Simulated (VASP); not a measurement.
Set up this calculation in VASP 6.6.1, as the native input.

| Item | Value |
| --- | --- |
| Task | density of states |
| Functional | PBE |
| Potentials or basis | VASP PAW PBE potentials, release 64 (Be, C) |
| Cutoff | 520 eV |
| k mesh | 6 × 6 × 6 |
| Occupations | gaussian, width 0.02 eV |
| Spin | no spin polarisation |
| Dipole correction | no |
| k mesh for the DOS | 9 × 9 × 9 |
| Occupations for the DOS | tetrahedron |
| Further INCAR settings | ALGO = Normal; EDIFF = 1e-06 |

The system is Be2C.

```xyz
9
Lattice="-3.2800 3.2800 3.2800 3.2800 -3.2800 3.2800 3.2800 3.2800 -3.2800" Properties=species:S:1:pos:R:3 pbc="T T T"
Be    1.6400    0.0000    3.2800
Be    1.6400    3.2800    0.0000
Be    3.2800    0.0000    1.6400
Be    0.0000    3.2800    1.6400
Be    3.2800    1.6400    0.0000
Be    0.0000    1.6400    3.2800
C     0.0000    3.2800    0.0000
C     0.0000    0.0000    3.2800
C     3.2800    0.0000    0.0000
```

The cell was built by a generator and needn't be a form met in nature.

The input as run:

POSCAR

```
Be2C
1.0
   -3.2799690770      3.2799690770      3.2799690770
    3.2799690770     -3.2799690770      3.2799690770
    3.2799690770      3.2799690770     -3.2799690770
Be C
6 3
Direct
    0.5000000000      0.7500000000      0.2500000000
    0.5000000000      0.2500000000      0.7500000000
    0.2500000000      0.7500000000      0.5000000000
    0.7500000000      0.2500000000      0.5000000000
    0.2500000000      0.5000000000      0.7500000000
    0.7500000000      0.5000000000      0.2500000000
    0.5000000000      0.0000000000      0.5000000000
    0.5000000000      0.5000000000      0.0000000000
    0.0000000000      0.5000000000      0.5000000000
```

INCAR.step1

```
SYSTEM = Be2C
PREC = Accurate ; ENCUT = 520
EDIFF = 1E-6 ; ISMEAR = 0
SIGMA = 0.02 ; LREAL = .FALSE.
LASPH = .TRUE. ; NELM = 100
ALGO = Normal ; ISIF = 2
LWAVE = .FALSE. ; LCHARG = .TRUE.
GGA = PE ; NBANDS = 22
```

KPOINTS.step1

```
regular mesh
0
G
  6 6 6
  0 0 0
```

INCAR.step2

```
SYSTEM = Be2C
PREC = Accurate ; ENCUT = 520
EDIFF = 1E-6 ; ISMEAR = -5
SIGMA = 0.02 ; LREAL = .FALSE.
LASPH = .TRUE. ; NELM = 100
ALGO = Normal ; ISIF = 2
LWAVE = .FALSE. ; LCHARG = .FALSE.
GGA = PE ; LORBIT = 10
NEDOS = 1001 ; ICHARG = 11
```

KPOINTS.step2

```
regular mesh
0
G
  9 9 9
  0 0 0
```

Potentials or basis: VASP PAW PBE potentials, release 64 (Be, C).

Launch:

```bash
$ cat potpaw_PBE.64/Be/POTCAR potpaw_PBE.64/C/POTCAR > POTCAR
$ cp INCAR.step1 INCAR
$ cp KPOINTS.step1 KPOINTS
$ mpirun -np 1 vasp_std > vasp.out
$ cp INCAR.step2 INCAR
$ cp KPOINTS.step2 KPOINTS
$ mpirun -np 1 vasp_std > vasp.out
```

Results of the run:

| Property | Result |
| --- | --- |
| Valence electrons inside the program's atomic spheres | Be 1.27; C 2.52 |

Run time: 69 s on 1 thread of Intel(R) Xeon(R) 6975P-C (Granite Rapids), on a shared host, peak memory 0.26 GiB.
